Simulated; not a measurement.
**Energy ranking of ZrAl3B3N structures**

These are results of DFT PBE, scalar-relativistic, plane waves, PAW, not measurements. All cells share a 420 eV cutoff and Γ-centred k meshes spaced at most about 0.3 Å⁻¹ (about 0.25 or finer for metals, 2π included). No spin polarisation.

The zero of energy is the elements' standard structures at the same level (N₂ as a molecule); no fitted shifts are applied.

All energies are static (0 K, no zero-point motion). Only the structures computed here compete, so a lower one can exist. The k mesh leaves some 4 meV/atom of noise in the energy of each metallic cell.

Invented guesses were relaxed alike, and ends that match in structure were merged. ΔE counts from the first row. Coordination counts B or N atoms around Al and Zr (for each partner element, those within 1.25 times its shortest distance or 1.15 times the sum of covalent radii, where it is the nearest in units of that sum or under 1.3; a plus sign parts groups by distance over the sum of covalent radii; a slash parts the counts of unlike sites). The ends were matched against large subsets of the Crystallography Open Database and the Materials Project, so a missing match doesn't prove that a structure is unreported.

| # | reached from | type and space group | atoms | Å³/atom | coordination | ΔE (meV/atom) | gap on mesh (eV) | in databases |
| --- | --- | --- | --- | --- | --- | --- | --- | --- |
| 1 | a cell proposed by chemical analogy | P3m1 (No. 156) | 8 | 11.3 | Zr 9, Al 3/9 | 0 | 0.00 | no match |
| 2 | random cell | P1 (No. 1) | 8 | 12.1 | Zr 6, Al 4/4+1/6 | 2 | 0.00 | no match |
| 3 | a cell proposed by chemical analogy | R3m (No. 160) | 8 | 12.9 | Zr 4+3, Al 4 | 120 | 0.00 | no match |

The first two are tied within the noise. The first: Space group P3m1 (No. 156), trigonal, a = 3.018 Å, c = 11.414 Å. Around Zr lie 9 B at 2.48–2.57 Å and 6 Zr at 3.02 Å; Al on its first site is surrounded by 3 N at 2.11 Å and 6 B at 2.35–2.43 Å; around Al on its second site lie 3 N at 2.12 Å; around B on its first site lie 3 B at 1.75 Å, 3 Al at 2.35 Å and 3 Zr at 2.57 Å; N has 6 Al at 2.11–2.12 Å; 3 more sites not described. Its energy over the elements is −0.23 eV/atom. Whether it is stable depends on the other phases of the system, which aren't compared here. An observed structure of this formula, if there is one, may be missing.

```
CELL_PARAMETERS angstrom
3.01765 0.00000 0.00000
-1.50883 2.61336 0.00000
0.00000 0.00000 11.41404
ATOMIC_POSITIONS crystal
Zr 0.33333 0.66667 0.01052
Al 0.33333 0.66667 0.31402
Al 0.66667 0.33333 0.52555
Al 0.00000 0.00000 0.73037
B 0.66667 0.33333 0.17561
B 0.00000 0.00000 0.16571
B 0.66667 0.33333 0.84921
N 0.00000 0.00000 0.41900
```

The second: Space group P1 (No. 1), triclinic, a = 3.369 Å, b = 5.497 Å, c = 5.756 Å, α = 67.6°, β = 82.8°, γ = 80.3°. Around Zr lie 2 N at 2.17–2.22 Å, 4 B at 2.47–2.69 Å, 2 Al at 2.83–2.86 Å and 5 Al at 3.06–3.28 Å; Al on its first site has 1 N at 1.87 Å, 3 B at 2.14–2.22 Å, 1 B at 2.48 Å, 1 B at 2.62 Å, 5 Al at 2.87–3.13 Å, 2 Zr at 3.19–3.28 Å and 2 B at 3.20–3.28 Å; B on its first site has 1 B at 1.76 Å, 5 Al at 2.17–2.27 Å and 1 Zr at 2.59 Å; N has 2 Al at 1.87–1.89 Å and 2 Zr at 2.17–2.22 Å; 4 more sites not described. Counting B or N atoms around Al and Zr, the first has Zr 9, Al 3/9 and the second has Zr 6, Al 4/4+1/6. The first holds B–B nets (shortest 1.75 Å); the second holds B–B units of three or more atoms (shortest 1.73 Å). Cells relaxed within their symmetry can be saddle points.

```cif
data_structure
_symmetry_space_group_name_H-M 'P1'
_symmetry_Int_Tables_number 1
_cell_length_a 3.3693
_cell_length_b 5.4975
_cell_length_c 5.7560
_cell_angle_alpha 67.598
_cell_angle_beta 82.775
_cell_angle_gamma 80.300
_cell_volume 96.94
loop_
_atom_site_label
_atom_site_type_symbol
_atom_site_symmetry_multiplicity
_atom_site_Wyckoff_symbol
_atom_site_fract_x
_atom_site_fract_y
_atom_site_fract_z
_atom_site_occupancy
Zr1 Zr 1 a 0.64696 0.05954 0.29507 1
Al1 Al 1 a 0.07325 0.54076 0.89689 1
Al2 Al 1 a 0.18435 0.57713 0.38286 1
Al3 Al 1 a 0.76600 0.14085 0.77697 1
B1 B 1 a 0.62393 0.58998 0.63716 1
B2 B 1 a 0.27190 0.91793 0.01385 1
B3 B 1 a 0.45258 0.84898 0.74819 1
N1 N 1 a 0.09354 0.33520 0.24051 1
```
